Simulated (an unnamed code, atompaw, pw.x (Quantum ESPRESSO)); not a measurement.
## Equation-of-state test of one PAW (atompaw) potential (tantalum (Ta))

```json
{"Element": "Ta (Z = 73)", "Generator": "atompaw 4.2.0.5", "Type": "PAW", "Functional": "PBE", "Relativity": "scalar-relativistic", "Frozen core": "[Kr] 4d10 4f14", "Valence charge": "13", "Reference configuration": "5s2 5p6 5d3.5 6s1.5 6p0", "Partial waves": "5s (bound): rc 1.50 bohr; 6s (bound): rc 3.00 bohr; 5p (bound): rc 2.00 bohr; 6p (bound, empty): rc 3.00 bohr; 5d (bound): rc 3.00 bohr; 5d channel at 4.55 Ry: rc 3.00 bohr", "Local potential": "troulliermartins scheme with l = 3 at 0 Ry, radius 2.55 bohr", "Core correction": "smooth core density matched at 2.60 bohr", "Augmentation charge": "gaussian compensation charge, radius 2.85 bohr; PAW radius 3.00 bohr; waves and projectors: custom polynom gramschmidtortho"}
```

Crystal test: sc Ta in pw.x 7.5, no spin, 12³ k-points, Fermi–Dirac smearing 0.01 Ry, cutoffs 45/450 Ry. The reference is all-electron LAPW (unnamed code) with the same functional, mesh and smearing; V0 and B0 come from Birch–Murnaghan fits to the pressures at five volumes. Errors are pseudo minus all-electron; Δ is the rms difference of the E(V) curves that follow from these fits, minima aligned, over ±6 % about the mean V0. Mesh and smearing are coarse, so the numbers serve the comparison and aren't converged zero-temperature values; the lattice is a test structure that the element need not adopt.

All-electron: a0 = 2.742 Å (V0 = 20.63 Å³/atom), B0 = 143.1 GPa.

Question: How far does the potential miss the all-electron equation of state?

Answer: mean pressure error (GPa): -0.85; a0 (Å): 2.737; a0 error (%): -0.20; B0 error (%): +1.3; Δ (meV/atom): 3.8. The largest radius (3.00 bohr) exceeds half the bond length (2.58 bohr), so the spheres overlap, which is one possible source of error among others.

```csv
V (Å³/atom),P all-electron (GPa),P pseudo (GPa)
19.357,10.29,9.37
19.867,5.78,4.87
20.376,1.79,0.97
20.885,-1.75,-2.60
21.395,-4.87,-5.64
```

Question: At the middle volume, how do free energy and pressure move when the wave cutoff is lowered (ecutrho held at 450 Ry)?

Answer:

```tsv
cutoff (Ry)	shift of F (meV/atom)	shift of P (GPa)
20	+151.9	-0.60
27	+86.0	-2.41
36	+3.5	-0.31
```

The run at the middle volume (84 k-points, 11 iterations) took about 15 s on one core of a shared host (AMD EPYC 9R14, 96 threads, 740 GiB, load 25).
